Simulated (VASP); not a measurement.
**Rh (an interface model): relaxation of cell and atoms with PBEsol**

The system is Rh (an interface model).

```
CELL_PARAMETERS angstrom
2.67209 0.00000 0.00000
-1.33604 2.31409 0.00000
0.00000 0.00000 23.99923
ATOMIC_POSITIONS crystal
Rh 0.00000 0.00000 0.00000
Rh 0.33333 0.66667 0.09091
Rh 0.66667 0.33333 0.18182
Rh 0.00000 0.00000 0.27273
Rh 0.33333 0.66667 0.36364
Rh 0.66667 0.33333 0.45455
Rh 0.00000 0.00000 0.54545
Rh 0.33333 0.66667 0.63636
Rh 0.66667 0.33333 0.72727
Rh 0.00000 0.00000 0.81818
Rh 0.33333 0.66667 0.90909
```

The cell was built by a generator and needn't be a form met in nature.

```json
{"Program": "VASP 6.6.1", "Task": "relaxation of cell and atoms", "Functional": "PBEsol", "Potentials or basis": "VASP PAW PBE potentials, release 64 (Rh_pv)", "Cutoff": "520 eV", "k mesh": "20 × 20 × 4", "Occupations": "methfessel-paxton, width 0.1 eV", "Spin": "no spin polarisation", "Dipole correction": "no", "Further INCAR settings": "ALGO = Normal; EDIFF = 1e-07; IBRION = 2; EDIFFG = -0.01; NSW = 90; ISIF = 3"}
```

```yaml
Relaxed_volume: 13.50 Å³/atom
Relaxed_cell: a = 2.672 Å, b = 2.672 Å, c = 24.010 Å, α = 90.00°, β = 90.00°, γ = 120.00°
Space_group_after_relaxing_to_0.05_Å: P-3m1 (No. 164)
Energy_gained_by_relaxing: 0.1 meV/atom
Ionic_steps: 7
Pressure_after_relaxing: 0.2 GPa
Largest_force_after_relaxing: 0.008 eV/Å
Band_gap_on_the_k_mesh: none (metal or under the smearing width)
```

Forces in eV/Å, atoms in the order of the input:
```
Rh   0.000  0.000  0.000
Rh   0.000  0.000  0.006
Rh   0.000  0.000  0.008
Rh   0.000  0.000 -0.001
Rh   0.000  0.000 -0.002
Rh   0.000  0.000  0.000
Rh   0.000  0.000  0.002
Rh   0.000  0.000  0.001
Rh   0.000  0.000 -0.008
Rh   0.000  0.000 -0.006
Rh   0.000  0.000  0.000
```

Stress tensor (GPa, compression positive):
```
0.24 0.00 0.00
0.00 0.24 0.00
0.00 0.00 0.01
```

Step by step:
| step | energy change (eV) | largest force (eV/Å) | pressure (GPa) | volume (Å³) |
| --- | --- | --- | --- | --- |
| 1 | 0.0000 | 0.1381 | 0.30 | 148.40 |
| 2 | -0.0009 | 0.0298 | 0.02 | 148.54 |
| 3 | -0.0009 | 0.0299 | 0.03 | 148.53 |
| 4 | -0.0011 | 0.0138 | 0.32 | 148.39 |
| 5 | -0.0011 | 0.0160 | 0.26 | 148.42 |
| 6 | -0.0011 | 0.0194 | 0.20 | 148.45 |
| 7 | -0.0011 | 0.0079 | 0.16 | 148.46 |

Final structure:
```
Rh
1.0
     2.67209    0.00000    0.00000
    -1.33604    2.31409    0.00000
     0.00000    0.00000   24.00983
Rh
11
Direct
  0.00000 0.00000 0.00033
  0.33333 0.66667 0.09103
  0.66667 0.33333 0.18172
  0.00000 0.00000 0.27271
  0.33333 0.66667 0.36362
  0.66667 0.33333 0.45455
  0.00000 0.00000 0.54547
  0.33333 0.66667 0.63638
  0.66667 0.33333 0.72737
  0.00000 0.00000 0.81806
  0.33333 0.66667 0.90876
```

Levels at points of the mesh, in eV from the Fermi level:
| k point | band 79 | band 80 | band 81 | band 82 | band 83 | band 84 |
| --- | --- | --- | --- | --- | --- | --- |
| (0.00, 0.00, 0.00) | -1.09 | -1.08 | -1.08 | -1.03 | -1.03 | -1.03 |
| (0.50, 0.00, 0.00) | 0.64 | 0.64 | 0.70 | 0.71 | 0.77 | 0.78 |
| (0.00, 0.00, 0.50) | -1.08 | -1.08 | -1.03 | -1.03 | -0.90 | -0.90 |
| (0.50, 0.00, 0.50) | 0.62 | 0.67 | 0.67 | 0.74 | 0.75 | 0.81 |

Run time: 35 min on 4 MPI ranks on Intel(R) Xeon(R) 6975P-C (Granite Rapids) (shared host), peak memory 1.4 GiB a rank.

Caveat: the PAW data sets were made with another functional, which shifts forces and pressure a little.
